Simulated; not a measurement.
These are results of DFT PBE, scalar-relativistic, plane waves, PAW, not measurements. Each cell gets a short relaxation within its symmetry: 420 eV, a coarse mesh through Γ, smearing of 0.15 eV, at most 16 steps to 0.08 eV/Å and 0.8 GPa. No spin polarisation. Energies are free energies per atom, good to about 0.1 eV/atom between metallic cells, end volumes are rough, and groups of ends are read at 0.1 Å.

Two unrelaxed guesses for GaSn3Te3N:

A.

Space group P4/mmm (No. 123). a = 4.127 Å, b = 4.127 Å, c = 11.875 Å, α = 90.00°, β = 90.00°, γ = 90.00°
```
atom  site  symmetry       x       y       z
  Ga    1b     4/mmm  0.0000  0.0000  0.5000
  Sn    2g       4mm  0.0000  0.0000  0.7500
  Sn    1c     4/mmm  0.5000  0.5000  0.0000
  Te    2h       4mm  0.5000  0.5000  0.7544
  Te    1a     4/mmm  0.0000  0.0000  0.0000
   N    1d     4/mmm  0.5000  0.5000  0.5000
```

B.

Space group P4mm (No. 99). a = 4.566 Å, b = 4.566 Å, c = 11.489 Å, α = 90.00°, β = 90.00°, γ = 90.00°
```
atom  site  symmetry       x       y       z
  Ga    1a       4mm  0.0000  0.0000  0.4115
  Sn    2c      2mm. 0.5000  0.0000  0.0934
  Sn    1a       4mm  0.0000  0.0000  0.9670
  Te    2c      2mm. 0.5000  0.0000  0.8418
  Te    1b       4mm  0.5000  0.5000  0.4285
   N    1a       4mm  0.0000  0.0000  0.1089
```

Question: Does the order of the two change on relaxation?

Answer: As given, A is lower by 0.87 eV/atom. Relaxed, B is lower by 0.17 eV/atom, so the order turns round. A goes from P4/mmm at 25.3 Å³/atom to P4/mmm at 27.5 Å³/atom and gains 0.17 eV/atom. B goes from P4mm at 29.9 Å³/atom to P4mm at 36.5 Å³/atom and gains 1.20 eV/atom. The closest pair in A goes from Sn–Te at 2.92 Å to Te–N at 2.43 Å. The closest pair in B goes from Sn–N at 1.63 Å to Sn–N at 2.15 Å. At the end: the shortest distance is 2.43 Å (Te–N) in A and 2.15 Å (Sn–N) in B. The lowest end among all the guesses of this search lies 0.27 eV/atom under the better of the two.

No dispersion correction is applied, so the spacing and binding between layers, chains or molecules are poorly described (P4mm), and this can change margins and order among such cells. Spin–orbit coupling, which can matter for Te, is left out.

Of two of the runs behind this (PBE cell relaxation; inputs of 8 atoms), the shorter took 30 s of wall time and the longer 89 s, on one thread of Intel Xeon Platinum 8175M (Skylake/Cascade Lake). Launch command: `dft run input.yaml --threads 1 --pin off --max-ram 2560MiB --backend cpu --events-out ev --progress --plain --runs-dir out`. The hosts were shared, and the program was a development build.
